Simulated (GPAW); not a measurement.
NbW: relaxation of cell and atoms with PW91

NbW:

```
Nb W
1.0
     0.00000    2.67934    2.67934
     2.67934    0.00000    2.67934
     2.67934    2.67934    0.00000
Nb W
1 1
Direct
  0.00000 0.00000 0.00000
  0.50000 0.50000 0.50000
```

The cell was built by a generator and needn't be a form met in nature.

| Property | Result |
| --- | --- |
| Program | GPAW 26.7.0 |
| Task | relaxation of cell and atoms |
| Functional | PW91 |
| Potentials or basis | PAW data sets generated in the run's folder for this functional |
| Cutoff | 600 eV |
| Basis | pw |
| k mesh | 6 × 6 × 6 |
| Occupations | fermi-dirac, width 0.05 eV |
| Spin | no spin polarisation |
| Maxiter | 150 |
| Optimizer | BFGS |
| Fmax | 0.02 eV/Å |
| Max steps | 60 |

```
Relaxed volume                         : 19.16 Å³/atom
Relaxed cell                           : a = 3.784 Å, b = 3.784 Å, c = 3.784 Å, α = 60.00°, β = 60.00°, γ = 60.00°
Space group after relaxing (to 0.05 Å) : Fm-3m (No. 225)
Energy gained by relaxing              : 0.2 meV/atom
Ionic steps                            : 3
Pressure after relaxing                : 0.0 GPa
Band gap on the k mesh                 : none (metal or under the smearing width)
```

The path:
```csv
step,energy change (eV),largest force (eV/Å),pressure (GPa),volume (Å³)
1,0.0000,0.0000,-0.60,38.47
2,-0.0002,0.0000,-0.36,38.41
3,-0.0003,0.0000,0.00,38.32
```

Final structure:
```xyz
2
Lattice="0.0000 2.6760 2.6760 2.6760 0.0000 2.6760 2.6760 2.6760 0.0000" Properties=species:S:1:pos:R:3 pbc="T T T"
Nb    0.0000    0.0000    0.0000
W     2.6760    2.6760    2.6760
```

Levels at points of the mesh, in eV from the Fermi level:
| k point | band 12 | band 13 | band 14 | band 15 | band 16 | band 17 |
| --- | --- | --- | --- | --- | --- | --- |
| (0.00, 0.00, 0.00) | -3.00 | -3.00 | -3.00 | 5.03 | 5.03 | 5.03 |
| (0.50, 0.50, 0.00) | -1.73 | 0.14 | 1.40 | 1.40 | 2.38 | 2.38 |
| (0.50, 0.50, 0.50) | -0.52 | -0.22 | -0.22 | 1.07 | 1.07 | 1.69 |

Wall time 35 s on 1 thread of Arm Neoverse V2, with other jobs on the host, peak memory 0.17 GiB.

Caveat: the real-space grid changes only in steps as the cell moves. Spin-orbit coupling is left out, which matters for the levels of W.
